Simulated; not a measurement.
Molecular dynamics on a 2×2×1 supercell (16 atoms) of CdS (NiAs type), relaxed with r2SCAN. Forces come from PBEsol: Langevin thermostat and barostat (NPT), 300 K, steps of 3 fs. Classical nuclei, no spin polarisation; a few dozen steps show the first response, not equilibrium. The structure comes from a prototype and may be hypothetical.

```yaml
crystal:
  lattice:
    - [7.6820831481, 1.0e-10, 0.0]
    - [-3.8410415741, 6.6528791602, 0.0]
    - [0.0, 0.0, 6.4452706236]
  atoms:
    - { symbol: Cd, position: [0.0, 0.0, 0.0] }
    - { symbol: Cd, position: [0.0, 0.0, 0.5] }
    - { symbol: S, position: [0.1666666667, 0.3333333333, 0.25] }
    - { symbol: S, position: [0.3333333333, 0.1666666667, 0.75] }
    - { symbol: Cd, position: [0.0, 0.5, 0.0] }
    - { symbol: Cd, position: [0.0, 0.5, 0.5] }
    - { symbol: S, position: [0.1666666667, 0.8333333333, 0.25] }
    - { symbol: S, position: [0.3333333333, 0.6666666667, 0.75] }
    - { symbol: Cd, position: [0.5, 0.0, 0.0] }
    - { symbol: Cd, position: [0.5, 0.0, 0.5] }
    - { symbol: S, position: [0.6666666667, 0.3333333333, 0.25] }
    - { symbol: S, position: [0.8333333333, 0.1666666667, 0.75] }
    - { symbol: Cd, position: [0.5, 0.5, 0.0] }
    - { symbol: Cd, position: [0.5, 0.5, 0.5] }
    - { symbol: S, position: [0.6666666667, 0.8333333333, 0.25] }
    - { symbol: S, position: [0.8333333333, 0.6666666667, 0.75] }
kpoints:
  mp_grid: { grid: [3, 3, 3] }
hamiltonian:
  xc: pbesol
scf:
  occupations: { method: fermi_dirac, width: 0.026 }
md:
  ensemble: npt_langevin
  temperature: 300
  timestep: 3.0
  n_steps: 40
  initial_velocities: maxwell_boltzmann
  seed: 1806
```

Run as `dft run input.yaml --threads 4 --pin off --max-ram 3686MiB --backend cpu --events-out ev --progress --plain --runs-dir out`. It ended after 7.6 min on 4 threads of Arm Neoverse N1, on a shared host, load about 0.8 per core; peak host memory 1.6 GiB.

```
step  t (fs)  T (K)  free energy F from step 0 (meV/atom)  kinetic energy (meV/atom)  pressure (GPa)  volume (Å³/atom)  largest force (eV/Å)
   0       0    281                                   0.0                       36.4           -2.08             20.59                  0.00
   1       3    264                                   0.3                       34.2           -2.08             20.59                  0.09
   2       6    256                                   0.9                       33.1           -2.06             20.59                  0.18
   3       9    262                                   1.9                       33.9           -1.99             20.58                  0.27
   4      12    257                                   3.2                       33.3           -1.91             20.57                  0.36
   5      15    238                                   4.4                       30.7           -1.77             20.54                  0.45
   6      18    231                                   5.5                       29.8           -1.55             20.49                  0.51
   7      21    246                                   6.5                       31.8           -1.29             20.44                  0.55
   8      24    203                                   7.6                       26.3           -1.06             20.39                  0.60
   9      27    207                                   8.5                       26.8           -0.79             20.33                  0.62
  10      30    243                                   9.3                       31.4           -0.47             20.27                  0.63
  11      33    251                                  10.1                       32.4           -0.14             20.20                  0.64
  12      36    234                                  10.9                       30.2            0.21             20.12                  0.68
  13      39    256                                  11.7                       33.1            0.62             20.04                  0.71
  14      42    251                                  12.8                       32.5            1.02             19.95                  0.76
  15      45    235                                  14.1                       30.4            1.36             19.88                  0.80
  16      48    225                                  15.2                       29.1            1.62             19.83                  0.81
  17      51    241                                  16.1                       31.1            1.84             19.79                  0.82
  18      54    235                                  17.0                       30.4            2.02             19.75                  0.82
  19      57    234                                  17.9                       30.3            2.18             19.73                  0.82
  20      60    225                                  18.6                       29.1            2.30             19.70                  0.82
  21      63    235                                  19.3                       30.3            2.42             19.68                  0.82
```

The temperature starts at 281 K, is lowest at step 8 (203 K, 24 fs) and ends at 235 K. The thermostat hasn't had time to restore it. The job's limit cut the run after 21 of 40 steps.

Positions (Å) and forces (eV/Å) at step 21:
```
cell (Å): 7.568 0.000 0.000; -3.784 6.554 0.000; 0.000 0.000 6.349
Cd  -0.074  -0.109  -0.025    -0.070   0.636   0.064
Cd   0.060   0.076   3.130    -0.379  -0.039   0.205
S    0.037   2.180   1.554    -0.305   0.055  -0.380
S    1.857   1.101   4.709    -0.112   0.025   0.016
Cd  -1.953   3.211   0.004     0.304   0.059  -0.316
Cd  -1.893   3.396   3.128    -0.057  -0.258   0.288
S   -1.862   5.501   1.519    -0.305  -0.169   0.270
S   -0.038   4.441   4.730    -0.036  -0.248   0.258
Cd   3.735   0.036   0.108     0.300   0.097  -0.581
Cd   3.690   0.057   3.175     0.181   0.188   0.127
S    3.755   2.317   1.571    -0.170  -0.138   0.309
S    5.525   1.144   4.699     0.462   0.081   0.266
Cd   1.938   3.167  -0.121    -0.295   0.302   0.071
Cd   1.713   3.444   3.055     0.374  -0.210   0.358
S    1.864   5.578   1.671     0.109   0.033  -0.252
S    3.758   4.453   4.861    -0.001  -0.414  -0.704
```
